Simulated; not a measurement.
Run record: MnGe3O8

System: MnGe3O8, a cell of a measured crystal with one cation replaced (not relaxed); the cell holds 12 atoms. One Ge of COD entry 9006849 is replaced by Mn, with no charge compensation.

Computed with DFT, PBE+U, PAW, plane waves, scalar-relativistic.

The input:

```yaml
crystal:
  lattice:
    - [4.3966, 0.0, 0.0]
    - [0.0, 4.3966, 0.0]
    - [0.0, 0.0, 5.7252]
  atoms:
    - { symbol: Ge, position: [0.0, 0.0, 0.0] }
    - { symbol: Ge, position: [0.0, 0.0, 0.5] }
    - { symbol: Ge, position: [0.5, 0.5, 0.25] }
    - { symbol: Mn, position: [0.5, 0.5, 0.75], spin: 1.8 }
    - { symbol: O, position: [0.3063, 0.3063, 0.0] }
    - { symbol: O, position: [0.3063, 0.3063, 0.5] }
    - { symbol: O, position: [0.1937, 0.8063, 0.25] }
    - { symbol: O, position: [0.1937, 0.8063, 0.75] }
    - { symbol: O, position: [0.6937, 0.6937, 0.0] }
    - { symbol: O, position: [0.6937, 0.6937, 0.5] }
    - { symbol: O, position: [0.8063, 0.1937, 0.25] }
    - { symbol: O, position: [0.8063, 0.1937, 0.75] }
magnetization:
  spin_polarized: true
hamiltonian:
  xc: pbe
  pseudopotentials: { kind: paw }
  hubbard: { sites: [{ species: Mn, l: d, u_eff: 3.9 }] }
basis:
  ecutwfc: 420
kpoints:
  mp_grid: { grid: [3, 3, 2] }
scf:
  occupations: { method: gaussian, width: 0.02 }
  lower_state_search: "off"
output:
  forces: true
  stress: true
```

Command:
```sh
dft run input.yaml --threads 4 --pin off --max-ram 9216MiB --backend cpu --events-out ev --progress --plain --runs-dir out
```

Output (shortened):

```
Ge: projections on atomic orbitals take those of the free atom [Ar] 3d10 4s2 4p2, of charge +0.00 (hamiltonian.pseudopotentials.projection_atoms); the dataset's partial waves leave at most 1.2e-6 of an orbital's norm unspanned inside its sphere
Mn: projections on atomic orbitals take those of the free atom [Ne] 3s2 3p6 3d5 4s2, of charge +0.00 (hamiltonian.pseudopotentials.projection_atoms); the dataset's partial waves leave at most 9.0e-7 of an orbital's norm unspanned inside its sphere
O: projections on atomic orbitals take those of the free atom [He] 2s2 2p4, of charge +0.00 (hamiltonian.pseudopotentials.projection_atoms); the dataset's partial waves leave at most 1.9e-8 of an orbital's norm unspanned inside its sphere
Pseudopotentials: kind: paw
Pseudopotential: Ge, paw, valence charge 14, recommended cutoff 420 eV (normal), Ge.paw
Pseudopotential: Mn, paw, valence charge 15, recommended cutoff 420 eV (normal), Mn.paw
Pseudopotential: O, paw, valence charge 6, recommended cutoff 420 eV (normal), O.paw
Functional definition: PBE
Crystal: 12 atoms, lattice volume = 110.669 Å³
Basis set: ecut = 420 eV, 2163 PW (Γ), exchange–correlation on 60×60×80 points (8 copies of the dense FFT grid, shifted against one another)
Bands: 66, of which v1, the nominal top of the filled ones, is band 53 counted from 1 (52 counted from 0)
Symmetry: 8 space group operations
Space group: Cmmm (ITA 65), of the structure as read, at distance tolerance 4.8e-5 Å
Magnetic group: BNS 65.481 (UNI 579), of the structure as read, at distance tolerance 4.8e-5 Å
k-points: 8 of 18
Non-local potential: Ge, projectors of the file, l = 0: 2, l = 1: 2, l = 2: 3, l = 3: 1
Non-local potential: Mn, projectors of the file, l = 0: 3, l = 1: 2, l = 2: 3, l = 3: 1
Non-local potential: O, projectors of the file, l = 0: 2, l = 1: 2, l = 2: 1
Initial density: superposition of atomic densities (chi_scale 0.1, normalization cell, long waves kept (reshape's long-wave potential 0.12 eV rms))
Starting moments: Σ|m| = 1.8 μB on 1 of 12 sites
Initial wavefunctions: pseudopotential atomic-orbital guess
Functional: x = pbe(κ = 0.804, μ = 0.2195149727645171), c = pbe(β = 0.06672455060314922)
SCF iter   1: F=—  HF=-21325.861756 eV  |F-HF|=—  |Δ(HF+E_count)|=         —  Δρ=1.68e-1 (↑1.28e-1 ↓1.68e-1)  dr2=1.29e2  dr2_m=6.09e-1  M=1.229 μB ∫|m|=1.666 μB  β_m=0.30  ethr=3.10e-3  ⟨swp⟩=6.2  Hψ=3606  notcnv=0  defer=13
preconditioner: auto → Kerker (q_TF=auto, 2.704 Å⁻¹)  [metal: Δε(μ)=0.009 eV  Ē_g=19.926 eV  σ=0.020 eV  W_gap=0.25  n_scr=36 (ndim 8)  ℏωp=34.8 eV  f_vac=0.000  D(μ)=23.72/eV (n_scr^D=454)]
spin=Collinear: Kerker preconditioning applied to the charge; magnetization (m = ρ↑ − ρ↓) channel mixes plain (no charge-response kernel on spin).
SCF iter   2: F=—  HF=-21321.335896 eV  |F-HF|=—  |Δ(HF+E_count)|=    4.53e0  Δρ=1.11e-1 (↑6.31e-2 ↓1.11e-1)  dr2=1.76e1  dr2_m=2.15e0  M=3.000 μB ∫|m|=3.166 μB  β_m=1.00  ethr=3.10e-3  ⟨swp⟩=4.0  Hψ=2352  notcnv=0  defer=119
preconditioner: auto → Resta (q_TF=auto, 2.704 Å⁻¹)  ε∞=3.9  [insulator: Δε(μ)=0.716 eV  Ē_g=20.531 eV  σ=0.020 eV  W_gap=1.00  n_scr=36 (ndim 8)  ℏωp=34.8 eV  f_vac=0.000  D(μ)=0.00/eV (n_scr^D=0)  ε∞_Penn≈3.9]
spin=Collinear: Resta preconditioning applied to the charge; magnetization (m = ρ↑ − ρ↓) channel mixes plain (no charge-response kernel on spin).
SCF iter   3: F=—  HF=-21319.209085 eV  |F-HF|=—  |Δ(HF+E_count)|=    2.13e0  Δρ=4.83e-2 (↑4.03e-2 ↓4.83e-2)  dr2=5.25e0  dr2_m=3.96e-2  M=3.000 μB ∫|m|=3.296 μB  β_m=1.00  ethr=3.10e-3  ⟨swp⟩=3.4  Hψ=2269  notcnv=0  defer=110
SCF iter   4: F=—  HF=-21319.280854 eV  |F-HF|=—  |Δ(HF+E_count)|=   7.18e-2  Δρ=2.40e-2 (↑2.40e-2 ↓1.94e-2)  dr2=1.48e0  dr2_m=3.10e-2  M=3.000 μB ∫|m|=3.360 μB  β_m=1.00  ethr=3.10e-3  ⟨swp⟩=3.8  Hψ=2245  notcnv=0  defer=110
SCF iter   5: F=—  HF=-21319.686744 eV  |F-HF|=—  |Δ(HF+E_count)|=   4.06e-1  Δρ=2.15e-2 (↑1.61e-2 ↓2.15e-2)  dr2=1.39e0  dr2_m=2.02e-2  M=3.000 μB ∫|m|=3.340 μB  β_m=1.00  ethr=1.41e-3  ⟨swp⟩=3.1  Hψ=2038  notcnv=0  defer=110
SCF iter   6: F=—  HF=-21319.697121 eV  |F-HF|=—  |Δ(HF+E_count)|=   1.04e-2  Δρ=9.79e-3 (↑6.33e-3 ↓9.79e-3)  dr2=2.97e-1  dr2_m=3.98e-3  M=3.000 μB ∫|m|=3.368 μB  β_m=1.00  ethr=1.33e-3  ⟨swp⟩=2.1  Hψ=1400  notcnv=0  defer=110
SCF iter   7: F=—  HF=-21319.776200 eV  |F-HF|=—  |Δ(HF+E_count)|=   7.91e-2  Δρ=3.14e-3 (↑1.70e-3 ↓3.14e-3)  dr2=3.21e-2  dr2_m=1.61e-3  M=3.000 μB ∫|m|=3.387 μB  β_m=0.30  ethr=2.83e-4  ⟨swp⟩=2.1  Hψ=1256  notcnv=0  defer=110
Mixer restart at iter 7: flushing history
spin-set hold released at iteration 7 (site moments contracting): the magnetisation degrees of freedom join the quasi-Newton model from the next iteration; the mixer history was flushed
SCF iter   8: F=—  HF=-21319.836493 eV  |F-HF|=—  |Δ(HF+E_count)|=   6.03e-2  Δρ=2.26e-3 (↑2.26e-3 ↓1.56e-3)  dr2=3.81e-3  dr2_m=2.57e-3  M=3.000 μB ∫|m|=3.398 μB  β_m=0.63  ethr=3.06e-5  ⟨swp⟩=2.1  Hψ=1365  notcnv=0  defer=110
SCF iter   9: F=—  HF=-21319.916769 eV  |F-HF|=—  |Δ(HF+E_count)|=   8.03e-2  Δρ=5.25e-3 (↑3.65e-3 ↓5.25e-3)  dr2=8.94e-2  dr2_m=9.32e-4  M=3.000 μB ∫|m|=3.416 μB  β_m=0.51  ethr=3.63e-6  ⟨swp⟩=3.0  Hψ=1998  notcnv=0  defer=110
SCF iter  10: F=—  HF=-21319.905247 eV  |F-HF|=—  |Δ(HF+E_count)|=   1.15e-2  Δρ=1.37e-3 (↑1.37e-3 ↓7.76e-4)  dr2=5.11e-4  dr2_m=1.03e-3  M=3.000 μB ∫|m|=3.433 μB  β_m=0.75  ethr=3.63e-6  ⟨swp⟩=3.0  Hψ=2069  notcnv=0  defer=110
SCF iter  11: F=—  HF=-21319.905940 eV  |F-HF|=—  |Δ(HF+E_count)|=   6.93e-4  Δρ=5.32e-4 (↑5.32e-4 ↓4.51e-4)  dr2=5.38e-4  dr2_m=8.54e-5  M=3.000 μB ∫|m|=3.444 μB  β_m=0.71  ethr=4.87e-7  ⟨swp⟩=2.0  Hψ=1997  notcnv=0  defer=110
SCF iter  12: F=—  HF=-21319.905887 eV  |F-HF|=—  |Δ(HF+E_count)|=   5.29e-5  Δρ=8.08e-5 (↑7.99e-5 ↓8.08e-5)  dr2=2.48e-6  dr2_m=5.29e-6  M=3.000 μB ∫|m|=3.449 μB  β_m=0.85  ethr=4.87e-7  ⟨swp⟩=2.0  Hψ=1459  notcnv=0  defer=110
SCF iter  13: F=—  HF=-21319.905886 eV  |F-HF|=—  |Δ(HF+E_count)|=   5.65e-7  Δρ=6.67e-5 (↑2.92e-5 ↓6.67e-5)  dr2=2.31e-6  dr2_m=1.91e-6  M=3.000 μB ∫|m|=3.451 μB  β_m=0.93  ethr=2.36e-9  ⟨swp⟩=2.2  Hψ=1848  notcnv=0  defer=110
SCF iter  14: F=—  HF=-21319.905890 eV  |F-HF|=—  |Δ(HF+E_count)|=   3.51e-6  Δρ=3.18e-5 (↑2.99e-5 ↓3.18e-5)  dr2=2.90e-6  dr2_m=7.25e-8  M=3.000 μB ∫|m|=3.453 μB  β_m=0.78  ethr=2.20e-9  ⟨swp⟩=2.0  Hψ=1778  notcnv=0  defer=110
SCF iter  15: F=-21319.905889 eV  HF=-21319.905889 eV  |F-HF|=2.31e-8  |Δ(HF+E_count)|=   5.93e-7  Δρ=6.35e-6 (↑5.48e-6 ↓6.35e-6)  dr2=9.86e-8  dr2_m=6.70e-9  M=3.000 μB ∫|m|=3.453 μB  ethr=9.52e-11  ⟨swp⟩=3.0  Hψ=4128  notcnv=0
SCF 1 converged in 15 iterations: F = -21319.905889 eV  dr2 = 9.86e-8
  greatest PAW one-centre occupation: 1.000 electrons in one spin orbital (limit 2), on the Mn atom at site 3 (counted from 0), in its partial waves of l = 0
SCF converged after 15 iterations
Magnetization: 3.0000 μB (54.0000 up, 51.0000 down)
Absolute magnetization: 3.4728 μB (∫|ρ↑−ρ↓|, with the PAW one-centre terms)
Spin contamination: 0.0717 ħ² per cell (⟨S²⟩ above its minimum at these occupations)
Per-site moments (μB) at R_I (Å): [(0.0022, 0.7716), (0.0022, 0.7716), (0.0068, 0.7716), (2.5792, 0.7716), (-0.0048, 0.7716), (-0.0048, 0.7716), (0.0005, 0.7716), (-0.0176, 0.7716), (-0.0048, 0.7716), (-0.0048, 0.7716), (0.0005, 0.7716), (-0.0176, 0.7716)]
Free energy (F): -21319.905889 eV
Harris-Foulkes:  -21319.905889 eV  (|F-HF|=2.31e-8)
Internal energy: -21319.905889 eV  (E = F + TS)
E sigma→0 (E₀):  -21319.905889 eV
Fermi energy:    11.092237 eV
--- Per-component energies (eV) ---
  E_band       = -570.148735
  E_kinetic    = 2054.170544
  E_local      = -10930.275549  (includes V_loc(G=0)·N_el)
  E_nonlocal   = 1901.075866
  E_hartree    = 4527.789836
  E_xc         = -929.715808
  E_vxc        = -1093.326039  (∫ρ·V_xc dr)
  E_hubbard    = 2.460096  (on-site DFT+U / exact-exchange correction)
  E_vhub       = -4.775277  (the Hubbard potential's part of the band-sum identity)
  E_paw        = -8644.543253  (= ΣΔE_a)
  E_vpaw       = -1552.623835  (= ΣTr[D̂ρ^β])
  E_aug_tail   = 0.020778  (compensation charges beyond the density's cutoff)
  E_ewald      = -9300.888398
  E_smearing   = -0.000000  (= −TS)
  E_closure    = -0.000000  (closes the sum)
  Σ components = -21319.905889   (vs F -21319.905889, Δ=0.00e0)
--- Forces (eV/Å), atoms counted from 1 ---
  atom   1  Ge     0.00000000     0.00000000    -0.13971121
  atom   2  Ge     0.00000000     0.00000000     0.13971121
  atom   3  Ge     0.00000000    -0.00000000     0.00000000
  atom   4  Mn     0.00000000    -0.00000000    -0.00000000
  atom   5  O     -0.14361517    -0.14361517     0.19167291
  atom   6  O     -0.14361517    -0.14361517    -0.19167291
  atom   7  O      0.11041021    -0.11041021    -0.00000000
  atom   8  O      0.12102279    -0.12102279     0.00000000
  atom   9  O      0.14361517     0.14361517     0.19167291
  atom  10  O      0.14361517     0.14361517    -0.19167291
  atom  11  O     -0.11041021     0.11041021     0.00000000
  atom  12  O     -0.12102279     0.12102279    -0.00000000
  max |Σ_I F_I| component: 4.16e-17 eV/Å
--- Stress (GPa, compression-positive) ---
       11.722635       0.299064       0.000000
        0.299064      11.722635      -0.000000
        0.000000      -0.000000      16.418180
  P = ⅓ Tr σ = 13.2878 GPa (132.878 kbar)
```

Among 12 converged runs of this cell from various starts and settings, this end is the lowest found.

A static U favours moments and orbital order; the result depends on U and need not be the measured state. With one magnetic atom in the cell its copies can only be parallel; orders in a larger cell may lie lower. The mesh is coarse, so energy differences (and at times their sign) aren't converged.

The run took 4.7 s on 4 threads of Arm Neoverse V1, with other jobs on the host, peak memory 0.57 GiB.
